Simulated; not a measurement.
# InAs: one cell under several functionals, part 2 of 2

Aim: hold the geometry of InAs and change the functional (LDA, PBEsol, r²SCAN), with LAPW and PAW, to see how pressure and electronic structure move. Some runs scale the volume too.

Several functionals; a cell built from a prototype (rocksalt type), not taken from measurement. The steps go on from the part before.

**6. PBEsol, LAPW**

Contents of input.yaml:

```yaml
crystal:
  lattice:
    - [0.0, 2.8743196729, 2.8743196729]
    - [2.8743196729, 0.0, 2.8743196729]
    - [2.8743196729, 2.8743196729, 0.0]
  atoms:
    - { symbol: In, position: [0.0, 0.0, 0.0] }
    - { symbol: As, position: [0.5, 0.5, 0.5] }
kpoints:
  mp_grid: { grid: [10, 10, 10] }
  band_path:
    path:
      - [0.0, 0.0, 0.0]
      - [0.5, 0.0, 0.5]
      - [0.625, 0.25, 0.625]
      - [0.375, 0.375, 0.75]
      - [0.0, 0.0, 0.0]
      - [0.5, 0.5, 0.5]
      - [0.5, 0.25, 0.75]
      - [0.5, 0.0, 0.5]
    npoints: 5
scf:
  occupations: { method: fermi_dirac, width: 0.05 }
hamiltonian:
  xc: pbesol
  pseudopotentials: { kind: all_electron, lapw: { basis_error: 0.001 } }
output:
  forces: true
  stress: true
  eigenvalues: true
```

The run is started by

```bash
$ dft run input.yaml --threads 1 --pin off --max-ram 2048MiB --backend cpu --events-out ev --progress --plain --runs-dir out
```

The program printed, cut to the lines that bear on the results:

```text
LAPW: plane waves up to 7.635 Å⁻¹, error target 1.0e-3 eV per atom; small_component_spin mean_spin; As in spheres of 1.383 Å, 23 of its electrons in bands, Dirac shells []; In in spheres of 1.491 Å, 21 of its electrons in bands, Dirac shells []
[...]
Pseudopotentials: kind: all_electron
Pseudopotential: In, LAPW, valence charge 21, Koelling and Harmon's equation, gaussian nucleus
Pseudopotential: As, LAPW, valence charge 23, Koelling and Harmon's equation, gaussian nucleus
Functional definition: PBEsol
[...]
Crystal: 2 atoms, lattice volume = 47.494 Å³
Basis set: ecut = 222.06986937320445 eV, 339 PW (Γ), exchange–correlation at level 2
Bands: 27, of which v1, the nominal top of the filled ones, is band 22 counted from 1 (21 counted from 0)
Symmetry: 48 space group operations
Space group: Fm-3m (ITA 225), of the structure as read, at distance tolerance 3.6e-5 Å
k-points: 47 of 1000
[...]
SCF iter   1: F=—  HF=-221454.678909 eV  |F-HF|=—  |Δ(HF+E_count)|=         —  Δρ=2.03e-2  dr2=3.80e-1  ethr=8.63e-4  ⟨swp⟩=2.1  Hψ=8075  notcnv=0
[...]
SCF iter   9: F=-221454.507009 eV  HF=-221454.507009 eV  |F-HF|=2.01e-9  |Δ(HF+E_count)|=   1.08e-7  Δρ=7.01e-6  dr2=3.53e-8  ethr=1.43e-9  ⟨swp⟩=2.2  Hψ=3689  notcnv=0
[...]
NSCF: frozen V_eff on 36 k-points
SCF converged after 9 iterations
Free energy (F): -221454.507009 eV
[...]
E sigma→0 (E₀):  -221454.504198 eV
Entropy (-TS):   -0.005621 eV (-2.811 meV/atom)
Fermi energy:    11.803017 eV
[...]
--- Forces (eV/Å), atoms counted from 1 ---
  atom   1  In     0.00000000     0.00000000    -0.00000000
  atom   2  As     0.00000000    -0.00000000     0.00000000
[...]
--- Stress (GPa, compression-positive) ---
       -3.274141      -0.000000       0.000000
       -0.000000      -3.274141      -0.000000
        0.000000      -0.000000      -3.274141
  P = ⅓ Tr σ = -3.2741 GPa (-32.741 kbar)
--- Band table (eV; the first three rows and the last of 47) ---
[...]
```

Run time: 11 s. Hardware: 1 thread, shared host.

Result: pressure -3.27 GPa; no gap.

**7. PBEsol, PAW**

Changes to input.yaml since step 6:

```diff
@@ -25,3 +25,3 @@
   xc: pbesol
-  pseudopotentials: { kind: all_electron, lapw: { basis_error: 0.001 } }
+  pseudopotentials: { kind: paw }
 output:
@@ -30 +30,2 @@
   eigenvalues: true
+  efg: { contact_densities: true }
```

The run is started by

```bash
$ dft run input.yaml --threads 1 --pin off --max-ram 2048MiB --backend cpu --events-out ev --progress --plain --runs-dir out
```

The program printed, cut to the lines that bear on the results:

```text
In: output.efg is read without spin–orbit coupling, which moves field gradients at and beside such atoms by some per cent and up to a factor of two; PAW files take it under magnetization.noncollinear and magnetization.spin_orbit
[...]
Pseudopotentials: kind: paw
Pseudopotential: In, paw, valence charge 13, recommended cutoff 420 eV (normal)
Pseudopotential: As, paw, valence charge 15, recommended cutoff 420 eV (normal)
Functional definition: PBEsol
[...]
Crystal: 2 atoms, lattice volume = 47.494 Å³
Basis set: ecut = 420 eV, 941 PW (Γ), exchange–correlation on 60×60×60 points (8 copies of the dense FFT grid, shifted against one another)
Bands: 18, of which v1, the nominal top of the filled ones, is band 14 counted from 1 (13 counted from 0)
Symmetry: 48 space group operations
Space group: Fm-3m (ITA 225), of the structure as read, at distance tolerance 3.6e-5 Å
k-points: 47 of 1000
[...]
  atom   1  In    -0.00000000     0.00000000     0.00000000
  atom   2  As     0.00000000    -0.00000000    -0.00000000
[...]
--- Stress (GPa, compression-positive) ---
       -3.289315       0.000000       0.000000
        0.000000      -3.289315      -0.000000
       -0.000000       0.000000      -3.289315
  P = ⅓ Tr σ = -3.2893 GPa (-32.893 kbar)
--- PAW observables at the nuclei: V_zz in 10²¹ V/m², potentials from the cell's mean, atoms counted from 1 ---
  atom   1  In V_zz =    -0.000000   η = 0.0000   by run symmetry: forbidden
            electrostatic potential = -7938.797636 V   contact ρ = 1131376.186000 e/Å³
  atom   2  As V_zz =    +0.000000   η = 0.0000   by run symmetry: forbidden
            electrostatic potential = -4516.883150 V   contact ρ = 235068.641222 e/Å³
--- Band table (eV; the first three rows and the last of 47) ---
  k-point 0: bands = ["-25.4474", "-25.4474", "-25.4412", "-25.4412", "-25.4412", "-4.5361", "-4.5361", "-4.5147", "-4.5147", "-4.5147", "-2.4260", "9.0060", "9.5146", "9.5146", "9.5146", "16.8748", "16.8748", "16.8748"]
[...]
```

Run time: 3.5 s. Hardware: 1 thread, shared host.

Read from it: pressure -3.29 GPa; no gap.

**8. r²SCAN, LAPW**

Changes to input.yaml since step 7:

```diff
@@ -24,4 +24,4 @@
 hamiltonian:
-  xc: pbesol
-  pseudopotentials: { kind: paw }
+  xc: r2scan
+  pseudopotentials: { kind: all_electron, lapw: { basis_error: 0.001 } }
 output:
@@ -30,2 +30 @@
   eigenvalues: true
-  efg: { contact_densities: true }
```

The run is started by

```bash
$ dft run input.yaml --threads 1 --pin off --max-ram 2048MiB --backend cpu --events-out ev --progress --plain --runs-dir out
```

The program printed, cut to the lines that bear on the results:

```text
LAPW: plane waves up to 7.633 Å⁻¹, error target 1.0e-3 eV per atom; small_component_spin mean_spin; As in spheres of 1.383 Å, 23 of its electrons in bands, Dirac shells []; In in spheres of 1.491 Å, 21 of its electrons in bands, Dirac shells []
[...]
Pseudopotentials: kind: all_electron
Pseudopotential: In, LAPW, valence charge 21, Koelling and Harmon's equation, gaussian nucleus
Pseudopotential: As, LAPW, valence charge 23, Koelling and Harmon's equation, gaussian nucleus
Functional definition: r2SCAN
[...]
Crystal: 2 atoms, lattice volume = 47.494 Å³
Basis set: ecut = 221.97236047283863 eV, 339 PW (Γ), exchange–correlation at level 3
Bands: 27, of which v1, the nominal top of the filled ones, is band 22 counted from 1 (21 counted from 0)
Symmetry: 48 space group operations
Space group: Fm-3m (ITA 225), of the structure as read, at distance tolerance 3.6e-5 Å
k-points: 47 of 1000
[...]
the basis was enlarged: its passes take 598.9 KiB over the memory plan, 1 of 1 planned eigensolver slots
[...]
SCF iter  10: F=-221603.163245 eV  HF=-221603.163245 eV  |F-HF|=2.04e-9  |Δ(HF+E_count)|=   1.05e-8  Δρ=2.80e-6  dr2=3.37e-9  dr2_τ=6.28e-9  ethr=3.43e-10  ⟨swp⟩=3.0  Hψ=3788  notcnv=0
[...]
NSCF: frozen V_eff on 36 k-points
SCF converged after 10 iterations
Free energy (F): -221603.163245 eV
[...]
E sigma→0 (E₀):  -221603.159792 eV
Entropy (-TS):   -0.006906 eV (-3.453 meV/atom)
Fermi energy:    11.745012 eV
[...]
--- Forces (eV/Å), atoms counted from 1 ---
  atom   1  In     0.00000000     0.00000000    -0.00000000
  atom   2  As     0.00000000    -0.00000000     0.00000000
[...]
--- Stress (GPa, compression-positive) ---
       -2.160411       0.000000      -0.000000
        0.000000      -2.160411      -0.000000
       -0.000000      -0.000000      -2.160411
  P = ⅓ Tr σ = -2.1604 GPa (-21.604 kbar)
--- Band table (eV; the first three rows and the last of 47) ---
[...]
```

Run time: 13 s. Hardware: 1 thread, shared host.

Read from it: pressure -2.16 GPa; no gap.

**9. r²SCAN, PAW**

Changes to input.yaml since step 8:

```diff
@@ -25,3 +25,3 @@
   xc: r2scan
-  pseudopotentials: { kind: all_electron, lapw: { basis_error: 0.001 } }
+  pseudopotentials: { kind: paw }
 output:
@@ -30 +30,2 @@
   eigenvalues: true
+  efg: { contact_densities: true }
```

The run is started by

```bash
$ dft run input.yaml --threads 1 --pin off --max-ram 2048MiB --backend cpu --events-out ev --progress --plain --runs-dir out
```

The program printed, cut to the lines that bear on the results:

```text
In: output.efg is read without spin–orbit coupling, which moves field gradients at and beside such atoms by some per cent and up to a factor of two; PAW files take it under magnetization.noncollinear and magnetization.spin_orbit
[...]
Pseudopotentials: kind: paw
Pseudopotential: In, paw, valence charge 13, recommended cutoff 500 eV (meta_gga)
Pseudopotential: As, paw, valence charge 15, recommended cutoff 500 eV (meta_gga)
Functional definition: r2SCAN
[...]
Crystal: 2 atoms, lattice volume = 47.494 Å³
Basis set: ecut = 500 eV, 1243 PW (Γ), exchange–correlation on 120×120×120 points (64 copies of the dense FFT grid, shifted against one another)
Bands: 18, of which v1, the nominal top of the filled ones, is band 14 counted from 1 (13 counted from 0)
Symmetry: 48 space group operations
Space group: Fm-3m (ITA 225), of the structure as read, at distance tolerance 3.6e-5 Å
[...]
  atom   1  In    -0.00000000     0.00000000     0.00000000
  atom   2  As     0.00000000     0.00000000    -0.00000000
[...]
--- Stress (GPa, compression-positive) ---
       -2.165247      -0.000000      -0.000000
       -0.000000      -2.165247      -0.000000
        0.000000       0.000000      -2.165247
  P = ⅓ Tr σ = -2.1652 GPa (-21.652 kbar)
--- PAW observables at the nuclei: V_zz in 10²¹ V/m², potentials from the cell's mean, atoms counted from 1 ---
  atom   1  In V_zz =    -0.000000   η = 0.0000   by run symmetry: forbidden
            electrostatic potential = -7939.422218 V   contact ρ = 1132291.738375 e/Å³
  atom   2  As V_zz =    -0.000000   η = 0.0000   by run symmetry: forbidden
            electrostatic potential = -4517.665266 V   contact ρ = 235304.044329 e/Å³
--- Band table (eV; the first three rows and the last of 47) ---
  k-point 0: bands = ["-26.0705", "-26.0705", "-26.0617", "-26.0617", "-26.0617", "-5.2162", "-5.2162", "-5.1961", "-5.1961", "-5.1961", "-2.9050", "9.4307", "9.4307", "9.4307", "9.4893", "17.3486", "17.3486", "17.3486"]
[...]
```

Run time: 7.8 s. Hardware: 1 thread, shared host.

This run gives: pressure -2.17 GPa; no gap.

**10. Functionals side by side**

| run | pressure (GPa) | SCF cycles, all passes |
| --- | --- | --- |
| LDA, LAPW | -5.06 | 9 |
| LDA, PAW | -5.07 | 7 |
| LDA, LAPW, volume × 1.04 | -6.88 | 9 |
| LDA, PAW, volume × 1.04 | -6.89 | 7 |
| PBEsol, LAPW | -3.27 | 9 |
| PBEsol, PAW | -3.29 | 8 |
| r²SCAN, LAPW | -2.16 | 10 |
| r²SCAN, PAW | -2.17 | 6 |

**11. Outcome**

The summary covers parts 1 to 2.

| quantity | value |
| --- | --- |
| pressure, LDA (LAPW) | -5.06 GPa |
| pressure, PBEsol (LAPW) | -3.27 GPa |
| pressure, r²SCAN (LAPW) | -2.16 GPa |
| pressure, LDA, LAPW, volume × 1.04 | -6.88 GPa |

What this shows: At the same cell the pressure rises in the order LDA (-5.1 GPa) < PBEsol (-3.3 GPa) < r²SCAN (-2.2 GPa) (LAPW): the lower it is, the smaller the cell that the functional wants. Over the pairs set side by side here (LDA, LDA, PBEsol, r²SCAN), PAW stays within 0.02 GPa of LAPW.
